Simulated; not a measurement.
**Li started on a Be site next to Be started in the widest void in zincblende BeS, 65 atoms, charge +1**

These are results of an electronic-structure code, DFT, PBEsol, PAW, plane waves, not measurements.

Command:

```sh
dft run in.yaml --threads 8 --pin off --max-ram 118750MiB --runs-dir r --events-out ev --progress --plain --backend cuda --devices 0,
```

The input less its lattice and atoms:

```yaml
crystal:
  symmetry: { detect: false }
kpoints:
  mp_grid: { grid: [1, 1, 1], shift: [0.25, 0.25, 0.25] }
hamiltonian:
  xc: pbesol
total_charge: 1
scf:
  occupations: { method: fermi_dirac, width: 0.01 }
relax:
  f_tol: 0.03
  max_steps: 80
  escape_saddle: false
  adjacent_minimum: "off"
output:
  forces: true
  eigenvalues: true
  populations: true
  charged_corrections: { epsilon: 7.1 }
```

Start:

```
Be Li S
1.0
     9.67599    0.00000    0.00000
     0.00000    9.67599    0.00000
     0.00000    0.00000    9.67599
Be Li S
32 1 32
Direct
  0.99834 0.99716 0.00051
  0.99859 0.00083 0.49743
  0.00137 0.49775 0.99739
  0.99673 0.50067 0.50276
  0.50487 0.00049 0.00263
  0.49810 0.00159 0.50017
  0.50411 0.49927 0.99979
  0.24989 0.24895 0.00225
  0.24621 0.25097 0.50201
  0.24434 0.75038 0.00240
  0.25178 0.75223 0.50311
  0.74943 0.25152 0.99973
  0.74530 0.24656 0.49997
  0.75223 0.75359 0.00348
  0.75220 0.74979 0.50191
  0.25034 0.00051 0.24848
  0.24668 0.00386 0.74918
  0.24892 0.50206 0.24438
  0.25009 0.50033 0.75053
  0.74711 0.99703 0.25095
  0.75248 0.00116 0.74745
  0.74830 0.49982 0.24771
  0.75087 0.49761 0.75210
  0.99813 0.24683 0.25055
  0.00104 0.25180 0.75226
  0.99436 0.75189 0.25372
  0.00282 0.74968 0.75161
  0.49986 0.24900 0.25259
  0.49982 0.25033 0.75274
  0.50057 0.75053 0.25156
  0.50220 0.75109 0.74735
  0.37696 0.37637 0.37518
  0.50083 0.50087 0.49914
  0.12316 0.12560 0.12559
  0.12710 0.12633 0.62472
  0.12283 0.62644 0.12387
  0.12530 0.62500 0.62392
  0.62480 0.12269 0.12497
  0.62892 0.12530 0.62493
  0.62699 0.62553 0.12420
  0.62479 0.62483 0.62162
  0.37470 0.37784 0.12526
  0.37490 0.37785 0.62611
  0.37688 0.87599 0.12790
  0.37598 0.87565 0.62653
  0.87542 0.37390 0.12770
  0.87259 0.37574 0.62710
  0.87397 0.87702 0.12263
  0.87340 0.87319 0.62320
  0.37656 0.12674 0.37643
  0.37957 0.12441 0.87501
  0.37504 0.62526 0.37444
  0.37161 0.62317 0.87688
  0.87823 0.12432 0.37385
  0.87942 0.12360 0.87628
  0.87640 0.62625 0.37702
  0.87488 0.62178 0.87766
  0.12556 0.37641 0.37580
  0.12414 0.37609 0.87560
  0.12576 0.87168 0.37632
  0.12655 0.87472 0.87340
  0.62462 0.37345 0.37395
  0.62358 0.38077 0.87365
  0.62435 0.87618 0.37031
  0.62837 0.87402 0.87326
```

Steps:

| step | energy less the first (eV) | largest force component (eV/Å) |
| --- | --- | --- |
| start | 0.000 | 1.384 |
| 1 | -1.190 | 0.578 |
| 2 | -1.559 | 0.331 |
| 3 | -1.643 | 0.129 |
| 4 | -1.651 | 0.064 |
| 5 | -1.653 | 0.030 |
| 6 | -1.653 | 0.016 |

A structure on the way, about -1.56 eV from the start:

```
Be Li S
1.0
     9.67599    0.00000    0.00000
     0.00000    9.67599    0.00000
     0.00000    0.00000    9.67599
Be Li S
32 1 32
Direct
  0.99712 0.99815 0.99845
  0.99876 0.99967 0.49729
  0.99969 0.49809 0.99830
  0.99874 0.50224 0.50222
  0.49853 0.99975 0.99986
  0.50125 0.99924 0.50135
  0.50267 0.50204 0.99829
  0.24604 0.24642 0.99845
  0.24054 0.24265 0.50559
  0.24940 0.74886 0.99785
  0.24837 0.74814 0.49994
  0.75003 0.25034 0.99887
  0.74690 0.24789 0.50081
  0.75123 0.75072 0.00049
  0.75497 0.75420 0.50470
  0.24653 0.99699 0.24543
  0.24944 0.99868 0.74929
  0.24186 0.50541 0.24071
  0.24945 0.50028 0.74808
  0.74799 0.99713 0.25035
  0.75024 0.99994 0.75040
  0.74763 0.49992 0.24764
  0.75430 0.50318 0.75407
  0.99695 0.24545 0.24679
  0.99794 0.25068 0.75049
  0.99771 0.74937 0.25133
  0.00075 0.75050 0.75084
  0.50417 0.24154 0.24322
  0.49899 0.24844 0.74899
  0.49979 0.74835 0.24900
  0.50393 0.75452 0.75358
  0.39230 0.39129 0.39134
  0.51886 0.51968 0.51931
  0.12309 0.12337 0.12375
  0.12121 0.12120 0.62751
  0.12092 0.62748 0.12057
  0.12485 0.62525 0.62539
  0.62627 0.12105 0.12115
  0.62549 0.12480 0.62546
  0.62539 0.62536 0.12458
  0.64240 0.64244 0.64202
  0.37310 0.37402 0.12667
  0.37031 0.37049 0.61989
  0.37482 0.87400 0.12539
  0.37539 0.87403 0.62358
  0.87459 0.37470 0.12611
  0.87382 0.37599 0.62433
  0.87473 0.87479 0.12556
  0.87866 0.87923 0.62597
  0.37318 0.12648 0.37365
  0.37470 0.12562 0.87439
  0.37035 0.61961 0.36987
  0.37554 0.62362 0.87382
  0.87409 0.12530 0.37464
  0.87512 0.12552 0.87511
  0.87414 0.62432 0.37586
  0.87901 0.62548 0.87882
  0.12652 0.37322 0.37323
  0.12532 0.37500 0.87415
  0.12553 0.87406 0.37474
  0.12561 0.87529 0.87509
  0.61969 0.36979 0.37027
  0.62414 0.37628 0.87402
  0.62401 0.87401 0.37499
  0.62621 0.87875 0.87920
```

End:

```xyz
65
Lattice="9.6760 0.0000 0.0000 0.0000 9.6760 0.0000 0.0000 0.0000 9.6760" Properties=species:S:1:pos:R:3 pbc="T T T"
Be    9.6603    9.6624    9.6633
Be    0.0006    0.0019    4.8252
Be    0.0010    4.8247    0.0017
Be    9.6478    4.8379    4.8382
Be    4.8228    0.0017    0.0021
Be    4.8352    9.6506    4.8383
Be    4.8361    4.8374    9.6508
Be    2.3854    2.3876    9.6496
Be    2.3207    2.3222    4.8555
Be    2.4176    7.2512    9.6555
Be    2.3881    7.2327    4.8460
Be    7.2490    2.4202    9.6550
Be    7.2316    2.3873    4.8445
Be    7.2626    7.2644    9.6747
Be    7.3099    7.3121    4.8650
Be    2.3856    9.6494    2.3879
Be    2.4176    9.6550    7.2514
Be    2.3206    4.8551    2.3225
Be    2.3881    4.8451    7.2328
Be    7.2491    9.6543    2.4209
Be    7.2626    9.6742    7.2641
Be    7.2320    4.8442    2.3878
Be    7.3092    4.8637    7.3132
Be    9.6475    2.3873    2.3878
Be    9.6527    2.4206    7.2508
Be    9.6521    7.2504    2.4211
Be    9.6730    7.2643    7.2645
Be    4.8517    2.3210    2.3215
Be    4.8440    2.3881    7.2345
Be    4.8437    7.2337    2.3890
Be    4.8594    7.3128    7.3122
Be    3.8786    3.8802    3.8806
Li    5.1025    5.0838    5.0837
S     1.1950    1.1965    1.1969
S     1.1783    1.1802    6.0666
S     1.1783    6.0663    1.1807
S     1.1854    6.0419    6.0424
S     6.0647    1.1792    1.1796
S     6.0406    1.1868    6.0423
S     6.0405    6.0420    1.1873
S     6.2819    6.2870    6.2877
S     3.6114    3.6138    1.2090
S     3.5697    3.5702    5.9921
S     3.6244    8.4559    1.2105
S     3.6261    8.4457    6.0376
S     8.4551    3.6260    1.2095
S     8.4432    3.6287    6.0371
S     8.4649    8.4664    1.2178
S     8.5135    8.5147    6.0536
S     3.6115    1.2089    3.6141
S     3.6243    1.2099    8.4563
S     3.5694    5.9915    3.5708
S     3.6261    6.0372    8.4462
S     8.4551    1.2093    3.6264
S     8.4649    1.2173    8.4667
S     8.4431    6.0368    3.6291
S     8.5133    6.0533    8.5151
S     1.2071    3.6139    3.6142
S     1.2086    3.6262    8.4557
S     1.2085    8.4555    3.6266
S     1.2153    8.4666    8.4671
S     5.9920    3.5657    3.5660
S     6.0352    3.6284    8.4461
S     6.0351    8.4456    3.6292
S     6.0515    8.5149    8.5152
```

Self-consistency was reached.

Time: 6.9 s of wall time on one NVIDIA GB300 with 8 processor threads, on a host shared with other runs; peak host memory 1.8 GiB.

(1) How much energy did the relaxation gain, and which atom moved most?

The one k point has no symmetry partners, which can distort the end along one axis.

Answers

(1) 1.65 eV in 6 steps, from a start with small random displacements (neighbours that lie too close to an added atom are first pushed off); atom 41 (S) moved 0.43 Å, the median atom 0.05 Å (drift of the whole cell removed).
